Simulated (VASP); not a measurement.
A run of VASP 6.6.1 is set up as follows.

File INCAR:

```
SYSTEM = BaO
ALGO = Fast ; DIPOL = 0.5 0.5 0.500
EDIFF = 1E-6 ; ENCUT = 520
GGA = PS ; IDIPOL = 3
ISIF = 2 ; ISMEAR = 0
KPAR = 4 ; LASPH = .TRUE.
LCHARG = .TRUE. ; LDIPOL = .TRUE.
LREAL = .FALSE. ; LVACPOTAV = .TRUE.
LVHAR = .TRUE. ; LWAVE = .FALSE.
NELM = 100 ; PREC = Accurate
SIGMA = 0.03
```

KPOINTS

```
k-points
0
G
  7 7 1
  0 0 0
```

Contents of POSCAR:

```
BaO                                     
1.0
    3.9117288200      0.0000000000      0.0000000000
    0.0000000000      3.9117288200      0.0000000000
    0.0000000000      0.0000000000     27.8300500000
  Ba              O             
     6     6
Direct
     0.0000000000000000    0.0000000000000000    0.2521510026062294
     0.5000000000000000    0.5000000000000000    0.3502841259127672
     0.0000000000000000    0.0000000000000000    0.4503508757337362
     0.5000000000000000    0.5000000000000000    0.5496491242662638
     0.0000000000000000    0.0000000000000000    0.6497158740872330
     0.5000000000000000    0.5000000000000000    0.7478489973937704
     0.5000000000000000    0.5000000000000000    0.2575339618850837
     0.0000000000000000    0.0000000000000000    0.3463866065154004
     0.5000000000000000    0.5000000000000000    0.4529101234259387
     0.0000000000000000    0.0000000000000000    0.5470898765740609
     0.5000000000000000    0.5000000000000000    0.6536133934845995
     0.0000000000000000    0.0000000000000000    0.7424660381149162
```

Potentials or basis: VASP PAW PBE potentials, release 64 (Ba_sv, O).

Run with:

```console
$ cat potpaw_PBE.64/Ba_sv/POTCAR potpaw_PBE.64/O/POTCAR > POTCAR
$ mpirun -np 4 vasp_std > vasp.out
```

Q: What does it give for the ionisation potential of the upper face?

A: 3.18 eV.

Q: Predict the band gap on the k mesh.

A: 1.99 eV, indirect (least direct gap 2.07 eV).

Q: Predict the largest force.

A: 0.009 eV/Å.

Forces in eV/Å, atoms in the order of the input:
```
Ba   0.000  0.000 -0.004
Ba   0.000  0.000 -0.008
Ba   0.000  0.000  0.000
Ba   0.000  0.000  0.000
Ba   0.000  0.000  0.008
Ba   0.000  0.000  0.004
O    0.000  0.000  0.003
O    0.000  0.000  0.009
O    0.000  0.000 -0.003
O    0.000  0.000  0.003
O    0.000  0.000 -0.009
O    0.000  0.000 -0.003
```

Caveat: the PAW data sets were made with another functional, which shifts forces and pressure a little; spin-orbit coupling is left out, which moves the levels of the heavy elements. Expect the measured gap to be larger: semilocal functionals such as PBEsol lack the derivative discontinuity.

Time and hardware: the VASP run behind this needed 1.8 min of wall time on 4 MPI ranks of AMD EPYC 9R45 (Zen 5). The host was shared with other jobs.
